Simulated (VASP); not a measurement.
# ZnS: DFT settings for training a machine-learned force field

ZnS, P6_3mc (no. 186), 16 atoms in the cell. PBE, machine-learned force field (training under varied DFT settings); PAW potentials Zn, S (PBE set).

Atoms in the training cell: 16; Temperature the field is meant for (K): 500; DFT setting moved: Gamma point alone.

## Input

INCAR.step1:
```
ALGO = Normal ; EDIFF = 1E-6
ENCUT = 360 ; GGA = PE
IBRION = 0 ; ISIF = 2
ISMEAR = 0 ; ISYM = 0
LANGEVIN_GAMMA = 10 10 ; LASPH = True
LCHARG = False ; LREAL = Auto
LWAVE = False ; MDALGO = 3
ML_LMLFF = True ; ML_MB = 1200
ML_MCONF = 600 ; ML_MODE = train
NCORE = 4 ; NELM = 80
NELMIN = 4 ; NSW = 2000
NWRITE = 0 ; POTIM = 2
PREC = Normal ; RANDOM_SEED = 660744 0 0
SIGMA = 0.05 ; TEBEG = 250
TEEND = 500
```

INCAR.step2:
```
LCHARG = False ; LWAVE = False
ML_LMLFF = True ; ML_MODE = refit
```

INCAR.step3:
```
ALGO = Normal ; EDIFF = 1E-7
ENCUT = 360 ; GGA = PE
IBRION = 11 ; ISIF = 2
ISMEAR = 0 ; ISYM = 0
LASPH = True ; LCHARG = False
LREAL = Auto ; LWAVE = False
NCORE = 4 ; NELM = 80
NELMIN = 4 ; NSW = 5
PREC = Normal ; SIGMA = 0.05
```

KPOINTS:
```
k-points
0
Gamma
  1 1 1
```

POSCAR.fr:
```
  0.335657241223    0.112241505604    0.499532092984
  0.344868855574    0.637115054005    0.540738089347
  0.863679395511    0.183120572574    0.554050517009
  0.830238449032    0.652574498928    0.539206659512
  0.186947848499    0.314186932378    0.012678862094
  0.193173308127    0.817411026558    0.054499658992
  0.665616548279    0.337273184886    0.034276137849
  0.709181186294    0.859480545996    0.057201058667
  0.336244474389    0.131837638130    0.888396803566
  0.360751863284    0.656804106007    0.926353411417
  0.859093627841    0.195940922092    0.918866401622
  0.847850115391    0.672238765831    0.914265009904
  0.188985103722    0.302342356324    0.404573851703
  0.151360790103    0.772867476841    0.436683020230
  0.672578679469    0.323895456548    0.400962681956
  0.696165172815    0.837405650165    0.420363609505

  0.350517741512    0.146262210824    0.509997572456
  0.322726189963    0.670934336990    0.511763728682
  0.844658785303    0.180510632184    0.546958278003
  0.823874816805    0.685912524988    0.560932642897
  0.172511305657    0.300064125128    0.036254581315
  0.143340006485    0.804615308240    0.015881628968
  0.649352216764    0.327249229321    0.023946029999
  0.618972130471    0.850750553937    0.035387113171
  0.339830788632    0.128231297026    0.894072877454
  0.313148746391    0.649772319321    0.882833476432
  0.844979930803    0.179208068191    0.918755269115
  0.779997229480    0.668751200406    0.909033803671
  0.186864408109    0.326023799982    0.404904108175
  0.123329094353    0.813986965354    0.401332558522
  0.692971022892    0.338480759256    0.386969760079
  0.653100876548    0.863820649860    0.398132888646

  0.217367871305    0.062758978455    0.562216288288
  0.262135022902    0.561887576636    0.546574348279
  0.718775575296    0.051036105038    0.545663269236
  0.759505203550    0.524009841766    0.543828985697
  0.100540660053    0.241139118274    0.052713951453
  0.098639783929    0.748813924553    0.046462250829
  0.628855214383    0.249621802381    0.029629520954
  0.593191526171    0.723791664126    0.042399354058
  0.269624318876    0.075044288520    0.923684485634
  0.257615536300    0.561777077953    0.927566677456
  0.763880250171    0.065151387172    0.925356396619
  0.758255480787    0.573786732141    0.909861666885
  0.082552917708    0.237201635836    0.414929308276
  0.075891044972    0.728493127294    0.424097798180
  0.558721170088    0.201224507961    0.378611611848
  0.607755433874    0.734844065063    0.419584112074

  0.271216506177    0.077182031090    0.528076826072
  0.337948993190    0.622463510080    0.502712928858
  0.822524488969    0.181244242989    0.535568593862
  0.782340715164    0.590311321391    0.534151475372
  0.139931579253    0.271973761681    0.034153849805
  0.123478978731    0.724377102159    0.020908815969
  0.596337797961    0.287085659336    0.014442412328
  0.649266053237    0.805610442506    0.066749171716
  0.268186098652    0.071075281876    0.894801288262
  0.320164699114    0.591501460040    0.888333745358
  0.785362182168    0.135987085630    0.903609095025
  0.805557319104    0.610415437100    0.906222964933
  0.134070965612    0.270460696178    0.391980882458
  0.133673087181    0.757695449346    0.408516537051
  0.590238281079    0.254884583509    0.385273545636
  0.675464910839    0.816644339982    0.441285418406
```

POSCAR.step1:
```
ZnS
1.0
    7.622000000000      0.000000000000      0.000000000000
   -3.811000000000      6.600845627600      0.000000000000
    0.000000000000      0.000000000000      6.234000000000
Zn S
8 8
Direct
    0.321001527198      0.154628581751      0.497609609027
    0.341806243471      0.676993039379      0.501055884498
    0.825416195090      0.159533213710      0.507206407803
    0.847441962388      0.669146065170      0.488129656747
    0.166395133509      0.347877098056      0.001952670265
    0.152650999983      0.832572556395     -0.011195630158
    0.659495018412      0.328897485170     -0.006865383750
    0.670736116457      0.832759898036     -0.005673063119
    0.340329568074      0.174209839283      0.869186493057
    0.326854995354      0.657751923850      0.883333443457
    0.823277129184      0.166854736995      0.884635363416
    0.826174909883      0.657141282552      0.881186811064
    0.151916529868      0.321014832202      0.387163481544
    0.163252766132      0.843971025907      0.391896897554
    0.652176745290      0.335806915284      0.374396375095
    0.667125193303      0.833729937063      0.365862080960
```

POSCAR.step2:
```
ZnS
1.0
    7.6220000000      0.0000000000      0.0000000000
   -3.8110000000      6.6008456276      0.0000000000
    0.0000000000      0.0000000000      6.2340000000
Zn S
8 8
Direct
    0.3333333334      0.1666666666      0.5000000000
    0.3333333334      0.6666666667      0.5000000000
    0.8333333334      0.1666666666      0.5000000000
    0.8333333334      0.6666666667      0.5000000000
    0.1666666666      0.3333333334      0.0000000000
    0.1666666667      0.8333333334      0.0000000000
    0.6666666667      0.3333333334      0.0000000000
    0.6666666667      0.8333333334      0.0000000000
    0.3333333334      0.1666666666      0.8850000000
    0.3333333334      0.6666666667      0.8850000000
    0.8333333334      0.1666666666      0.8850000000
    0.8333333334      0.6666666667      0.8850000000
    0.1666666666      0.3333333334      0.3850000000
    0.1666666667      0.8333333334      0.3850000000
    0.6666666667      0.3333333334      0.3850000000
    0.6666666667      0.8333333334      0.3850000000
```

POSCAR.step3:
```
ZnS
1.0
    7.622000000000      0.000000000000      0.000000000000
   -3.811000000000      6.600845627600      0.000000000000
    0.000000000000      0.000000000000      6.234000000000
Zn S
8 8
Direct
    0.322738952579      0.157072938588      0.498768911677
    0.341169568335      0.676108812010      0.502262063222
    0.826331324981      0.157988060490      0.506478549495
    0.848965703389      0.668593007483      0.488138207549
    0.166925433957      0.348974285654      0.000787147231
    0.152784830844      0.830998269522      0.988063864026
    0.661094844639      0.329083424550      0.995853727894
    0.672229080160      0.833721989063      0.996454563781
    0.339505807959      0.175699300396      0.866262883661
    0.329505068039      0.658969747134      0.881997251663
    0.826014857075      0.167142925294      0.883924383053
    0.826809595356      0.659422700379      0.877642183076
    0.151545879919      0.324850472379      0.392498860180
    0.161851264017      0.839911889629      0.389565205991
    0.652526012728      0.335375096535      0.373627556434
    0.671435183907      0.832402104494      0.365671837285
```

Commands (each step's output is kept before the next begins):
```
cat potpaw_PBE.64/Zn/POTCAR potpaw_PBE.64/S/POTCAR > POTCAR
# POSCAR: the crystal's sites, moved at random by about 0.06 A along each axis
cp INCAR.step1 INCAR
cp POSCAR.step1 POSCAR
mpirun -np 8 vasp_gam > vasp.out
cp ML_ABN ../ML_AB.mesh
cp ML_ABN ML_AB
cp INCAR.step2 INCAR
cp POSCAR.step2 POSCAR
mpirun -np 8 vasp_gam > vasp.out
# POSCAR.fr: 4 further structures after the one in POSCAR, taken evenly from ML_AB
cp INCAR.step3 INCAR
cp POSCAR.step3 POSCAR
mpirun -np 8 vasp_gam < POSCAR.fr > vasp.out
```

## Result

- Force error on the training data (meV/Å): 19.0
- Energy error on the training data (meV/atom): 0.300
- Change of the training forces when computed anew to a tighter threshold (meV/Å): 0.98
- MD steps with a DFT calculation: 105
- MD steps: 2000
- Local reference configurations: 463

The training forces spread by 513 meV/Å.

Limits: Each row's error is against its own DFT data and its own structures: it shows how well they can be learned, not how right they are.

VASP 6.6.1 took 278 s on 8 cores (Intel Xeon Platinum 8488C (Sapphire Rapids)), a shared host.
